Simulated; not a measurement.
Computed with DFT PBE, scalar-relativistic, plane waves, PAW. All cells share a 420 eV cutoff and Γ-centred k meshes spaced at most about 0.3 Å⁻¹ (about 0.25 or finer for metals, 2π included). No spin polarisation.

Temperature and zero-point effects are left out.

Two forms of WS were relaxed alike.

A.

```
CELL_PARAMETERS angstrom
1.46691 -6.85910 0.00000
1.46691 6.85910 0.00000
0.00000 0.00000 4.01171
ATOMIC_POSITIONS crystal
W 0.79879 0.20121 0.75000
W 0.20121 0.79879 0.25000
S 0.63331 0.36669 0.75000
S 0.36669 0.63331 0.25000
```

B.

```
CELL_PARAMETERS angstrom
4.04950 0.00000 0.00000
0.00000 4.48017 0.00000
0.00000 0.00000 3.19151
ATOMIC_POSITIONS crystal
W 0.00000 0.00000 0.41556
W 0.50000 0.50000 0.58444
S 0.00000 0.50000 0.13582
S 0.50000 0.00000 0.86418
```

Problem. Which is lower in energy, and by how much?

Solution. A is lower, by 61 meV/atom. A has space group Cmcm (No. 63), 20.2 Å³/atom and no gap on its mesh; B has space group Pmmn (No. 59), 14.5 Å³/atom and no gap. Counting S atoms around W (those within 1.25 times the shortest such distance or 1.15 times the sum of covalent radii; a plus sign parts nearer from farther groups), A has W 1+4 and B has W 6. Even the lower one lies +0.18 eV/atom against the reference forms of the elements (uncorrected), so neither is stable at this level. In A, W is surrounded by 1 S at 2.27 Å, 4 S at 2.65 Å and 6 W at 2.82–2.93 Å; around S lie 1 W at 2.27 Å, 4 W at 2.65 Å and 2 S at 2.93 Å. In B, around W lie 4 S at 2.41–2.48 Å and 2 S at 2.68 Å; S is surrounded by 4 W at 2.41–2.48 Å and 2 W at 2.68 Å. Both come from invented guesses. The lowest form computed isn't among them: it has space group R3m (No. 160), 16.1 Å³/atom and lies 0.39 eV/atom below the best shown.

Weakly bound directions are ill-defined at this level, which has no dispersion term (Cmcm), and this can change margins and order among such cells. These runs have no spin–orbit coupling, which can matter for W. Cells relaxed within their symmetry can be saddle points. Some types were kept out of the candidates beforehand, so the set may lack a known form.
